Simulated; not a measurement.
Structures of CdTe₃: which is lowest?

Plane-wave DFT with scalar-relativistic PAW potentials, cutoff 420 eV, Γ-centred meshes chosen by cell and gap, Gaussian smearing with energies taken to zero width. Every cell was relaxed (cell and atoms) in a run of its own, within the symmetry of its start. Functional: PBE.

Relaxed structures (starts from databases or built by putting these elements on another compound's sites):
A. Pm-3m, 4 atoms in the computed cell, a = 4.846 Å; sites (symmetry × multiplicity) Cd m-3m × 1, Te 4/mm.m × 3; start: built
B. R-3c, 8 atoms in the computed cell, a = 7.531 Å, c = 14.697 Å; sites (symmetry × multiplicity) Cd -3. × 6, Te .2 × 18; start: built

Question: Rank them by energy. Could pressure change the order?

Answer:
| structure | group | E − E(lowest) (meV/atom) | V (Å³/atom) | gap on mesh (eV) |
| --- | --- | --- | --- | --- |
| B | R-3c | 0.0 | 30.08 | 0.00 |
| A | Pm-3m | 198 | 28.45 | 0.00 |

B is lowest, 198 meV/atom under A. A is denser by 1.63 Å³/atom, so pressure favours it: ΔE/ΔV, with ΔE in eV and 1 eV/Å³ = 160.2 GPa, gives about 20 GPa for equal enthalpy if both cells were rigid; at such pressures compression changes ΔV much, so this is a scale only. Other structures may lie lower than all of these, and vibrations aren't counted.

Spin-orbit coupling is left out, which matters for the bands of heavy elements.

Of two timed runs behind this (PBE cell relaxation; inputs of 4 to 8 atoms), the shorter took 30 s of wall time and the longer 1.7 min, on one thread of Intel Xeon 6975P-C (Granite Rapids). Launch command: `dft run input.yaml --threads 1 --pin off --max-ram 2560MiB --backend cpu --events-out ev --progress --plain --runs-dir out`. The hosts were shared, and the program was a development build.
